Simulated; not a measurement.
Computed with DFT PBE, scalar-relativistic, plane waves, PAW. All cells share a 420 eV cutoff and Γ-centred k meshes spaced about 0.3 Å⁻¹ or finer (0.25 for metals, 2π included). No spin polarisation in the final relaxations.

All energies are static (0 K, no zero-point motion). All come from trial cells, and lower structures may exist.

Question: Which of these relaxed structures of LaAl₃N₂ is the lowest in energy?
A.

Space group P3m1 (No. 156). a = 3.145 Å, b = 3.145 Å, c = 10.570 Å, α = 90.00°, β = 90.00°, γ = 120.00°
| atom | site | symmetry | x | y | z |
| --- | --- | --- | --- | --- | --- |
| La | 1a | 3m. | 0.0000 | 0.0000 | 0.9773 |
| Al | 1c | 3m. | 0.6667 | 0.3333 | 0.2383 |
| Al | 1a | 3m. | 0.0000 | 0.0000 | 0.4813 |
| Al | 1b | 3m. | 0.3333 | 0.6667 | 0.7124 |
| N | 1c | 3m. | 0.6667 | 0.3333 | 0.4173 |
| N | 1b | 3m. | 0.3333 | 0.6667 | 0.1735 |

B.

Space group I4mm (No. 107). a = 3.971 Å, b = 3.971 Å, c = 12.169 Å, α = 90.00°, β = 90.00°, γ = 90.00°
```json
{"atom": "La", "site": "2a", "symmetry": "4mm", "x": "0.0000", "y": "0.0000", "z": "0.1307"}
{"atom": "Al", "site": "4b", "symmetry": "2mm.", "x": "0.0000", "y": "0.5000", "z": "0.3793"}
{"atom": "Al", "site": "2a", "symmetry": "4mm", "x": "0.5000", "y": "0.5000", "z": "0.2260"}
{"atom": "N", "site": "2a", "symmetry": "4mm", "x": "0.0000", "y": "0.0000", "z": "0.3915"}
{"atom": "N", "site": "2a", "symmetry": "4mm", "x": "0.5000", "y": "0.5000", "z": "0.4083"}
```

C.

Space group P-3m1 (No. 164). a = 3.122 Å, b = 3.122 Å, c = 10.258 Å, α = 90.00°, β = 90.00°, γ = 120.00°
| atom | site | symmetry | x | y | z |
| --- | --- | --- | --- | --- | --- |
| La | 1a | -3m. | 0.0000 | 0.0000 | 0.0000 |
| Al | 2d | 3m. | 0.6667 | 0.3333 | 0.2701 |
| Al | 1b | -3m. | 0.0000 | 0.0000 | 0.5000 |
| N | 2d | 3m. | 0.3333 | 0.6667 | 0.1942 |

Answer: A. It has space group P3m1 (No. 156); the next, C, with space group P-3m1 (No. 164), lies 50 meV/atom higher. Counting N atoms around Al and La (those within 1.25 times the shortest such distance or 1.15 times the sum of covalent radii, 1.27 where that leaves under three; the shortest distance is added where it exceeds 1.18 times the sum of covalent radii; a slash parts the counts of unlike sites), the lowest has La 3, Al 3/3 from 3.6 Å/4 and the next has La 6, Al 3/6 from 3.6 Å.

With atoms moved at random, P-3m1 came back. The P3m1 cell has imaginary phonons, to 93i cm⁻¹ on its k mesh, which in a cell without a gap can be an artefact. Without a clear test, and held by symmetry: I4mm. Some candidate types were left out of the draw beforehand, so a known form may be missing.

Time and hardware: 6 of the runs behind this (PBE cell relaxation; inputs of 6 atoms) needed 5.5 to 61 s of wall time each (median 17 s), on one thread of AMD EPYC 9R45 (Zen 5). Launch command: `dft run input.yaml --threads 1 --pin off --max-ram 2560MiB --backend cpu --events-out ev --progress --plain --runs-dir out`. The hosts were shared, and the program was a development build.
